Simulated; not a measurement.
A crystal relaxed with r2SCAN has space group P-4m2 (No. 115) and a = 3.957 Å, c = 5.700 Å.

| atom | site | x | y | z |
| --- | --- | --- | --- | --- |
| Zn | 1a | 0.0000 | 0.0000 | 0.0000 |
| S | 2g | 0.0000 | 0.5000 | 0.2240 |
| Xx | 1c | 0.5000 | 0.5000 | 0.5000 |

The r2SCAN gap is direct at Γ: 1.93 eV. With HSE06 the gap is 2.55 eV and direct, at Γ. With PBE the gap is 1.44 eV and direct, at Γ. Meshes: r2SCAN 6×6×4, HSE06 4×4×4, PBE 6×6×4. r2SCAN's ε∞ is 5.5 along x and y, 5.6 along z.

Question: Which element is Xx?
A. Mg
B. Cd
C. Hg

Answer: B. Xx is Cd: an ordered 4-atom cell of ZnCdS2 on the zincblende lattice (P-4m2). Around Zn lie 4 S at 2.35 Å; around S lie 2 Zn at 2.35 Å and 2 Cd at 2.53 Å; around Cd lie 4 S at 2.53 Å.

(Calculated; spin-unpolarised; the phase may be known or hypothetical.)

Spin-orbit coupling is left out.

The meshes of the hybrids are coarse, so their gaps aren't converged to the digits shown.

Timing: 7 timed runs behind this (inputs of 4 atoms) took 7.5 s to 2.4 min of wall time each (median 32 s), on 2 threads (processor not recorded). Among them: PBE band structure, 7.5 s; HSE06 single point, 67 s. This isn't a like-for-like benchmark. The program was a development build.
